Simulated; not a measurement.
# AlCuTe2, a known structure type with other elements, at an estimated volume

```
CELL_PARAMETERS angstrom
0.00000 5.94610 0.00000
5.94610 0.00000 0.00000
2.97305 2.97305 -5.78096
ATOMIC_POSITIONS crystal
Te 0.37500 0.38500 0.75000
Te 0.61500 0.12500 0.25000
Te 0.87500 0.86500 0.75000
Te 0.13500 0.62500 0.25000
Cu 0.00000 0.00000 0.00000
Cu 0.75000 0.25000 0.50000
Al 0.50000 0.50000 0.00000
Al 0.25000 0.75000 0.50000
```

Method: PBEsol, no spin polarisation; PAW, plane waves to 420 eV, 5×5×5 Γ-centred mesh, fermi-dirac occupations (width 0.1266 eV), atoms fixed.

(1) What does the stress say?

(2) What is the band gap?

(3) How is the charge shared?

(4) What is the character of the valence top and the conduction bottom?

(5) What is the formation energy?

Origin: a known structure type with other elements, at an estimated volume, so it need not be a known compound. Caveats: no spin-orbit coupling, which can shift this gap by tenths of an eV.

Answers

(1) The pressure is 4.1 GPa (compression positive), so with the atoms held at these fractions the cell would first expand; the forces are large, so a full relaxation may end otherwise.

(2) The gap is 1.42 eV, direct at the points sampled. A semilocal functional usually gives too small a gap.

(3) Bader charges in e: Al +1.97, Cu +0.14, Te -1.06. In the mean Al gives up most and Te takes most.

(4) Within 0.7 eV of the edges, the states project mainly on Te p (54 %) and Cu d (37 %) below the gap and on Al p (36 %), Te p (16 %) and Al s (12 %) above it.

(5) -0.23 eV an atom against the elements' usual phases (free molecules for gases, crystals otherwise, with no correction for O₂ or N₂), so it is bound against them; other compounds may still compete. Relaxing would lower it.

The run behind this (8 atoms in its input) took 99 s on one thread (processor not recorded). The program was a development build.
